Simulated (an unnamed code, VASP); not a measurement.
# Cl: VASP beside the unnamed code

```
CELL_PARAMETERS angstrom
-1.69429 1.69429 2.57761
1.69429 -1.69429 2.57761
1.69429 1.69429 -2.57761
ATOMIC_POSITIONS crystal
Cl 0.00000 0.00000 0.00000
```

Alike in both runs: task relaxation of cell and atoms; functional r2SCAN; k mesh 8 × 8 × 8; occupations gaussian, width 0.1 eV; no spin polarisation.

|  | VASP | unnamed code |
| --- | --- | --- |
| version | VASP 6.6.1 | unnamed code |
| potentials or method | VASP PAW PBE potentials, release 64 (Cl) | scalar-relativistic, plane waves, PAW |
| plane-wave cutoff (eV) | 600 | 500 |
| valence electrons in the cell | 7 | 7 |

The unnamed code gave:

```
gap on the k mesh at the Fermi level, each at its own relaxed structure (eV) : none
relaxed volume (Å³/atom)                                                     : 23.09
relaxed cell length with the largest relative difference (Å)                 : 3.852
energy change over the relaxation (meV/atom)                                 : -681
```

What did VASP give for the same quantities?

gap on the k mesh at the Fermi level, each at its own relaxed structure (eV): none; relaxed volume (Å³/atom): 23.36; relaxed cell length with the largest relative difference (Å): 3.887; energy change over the relaxation (meV/atom): -683.

A gap of «none» marks a metal or a gap that the smearing closes.

Caveats: the volume moved by over 15 %; the PAW data sets were made with another functional, which shifts forces and pressure a little (VASP); an odd number of electrons without spin polarisation forces a metal; a magnetic or distorted state may lie lower.
